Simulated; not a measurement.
LuAs built on the zincblende prototype, relaxed with r2SCAN, was run in a PAW code under altered settings. All numbers are computed, without spin polarisation but where a row says otherwise.

```
CELL_PARAMETERS angstrom
0.00000 3.15538 3.15538
3.15538 0.00000 3.15538
3.15538 3.15538 0.00000
ATOMIC_POSITIONS crystal
Lu 0.00000 0.00000 0.00000
As 0.25000 0.25000 0.25000
```

The base run's other keys:
```yaml
kpoints:
  mp_grid: { grid: [4, 4, 4] }
hamiltonian:
  xc: hse06
scf:
  occupations: { method: fixed }
  n_extra_bands: 4
```

It takes 18 iterations with 1243 plane waves at 420 eV and 8 k points, and leaves a mean stress of +1.06 GPa. The gap over this mesh is 2.373 eV.

Outcomes, with energy and stress as changes against the base:
```csv
setting,outcome,ΔF (meV/atom),Δ mean stress (GPa),gap on the mesh (eV),iterations
"PBE hybrid, exx coeff 0.15, omega 0.1 1/Å",converged,–,-0.1,2.258,14
scf.exx.singularity: regularized,converged,+0.1,0.0,2.373,18
"scf.exx.q_mesh: [3, 3, 3]",refused,–,–,–,–
"PBE hybrid, exx coeff -0.2, omega 0.1 1/Å",refused,–,–,–,–
scf.mixing.preconditioner: kerker,converged,0.0,0.0,2.373,20
scf.occupations: fermi_dirac 0.2,converged,-0.2,0.0,2.373,17
```
A dash marks a value that wasn't obtained or can't be compared. Stress is positive in compression.

- PBE hybrid, exx coeff 0.15, omega 0.1 1/Å. That is 15 % exact exchange, screened with ω = 0.1 1/Å, against HSE06's 25 % screened at 0.208 1/Å. The mean stress moves by -0.1 GPa and the gap on the mesh by -0.115 eV (to 2.258). Totals of different functionals aren't comparable. The program warns that on this mesh the truncation of the exchange isn't bounded, so part of the change can be an error of the mesh.
- scf.exx.q_mesh: [3, 3, 3]. The input is refused before any iteration. Error: invalid value for `scf.exx.q_mesh`: must divide elementwise kpoints.mp_grid.grid
- PBE hybrid, exx coeff -0.2, omega 0.1 1/Å. The program doesn't start. Error: invalid value for `hamiltonian.xc.exx.coeff`: must be finite and in (0, 1]; got -0.2

Within 1 meV an atom, 0.1 GPa and 0.005 eV of the base stay: scf.exx.singularity: regularized; scf.mixing.preconditioner: kerker; scf.occupations: fermi_dirac 0.2.

Spin-orbit coupling is left out.

The program warns that its thresholds are loose for a hybrid's stress.

The meshes of the hybrids are coarse, so their gaps aren't converged to the digits shown.
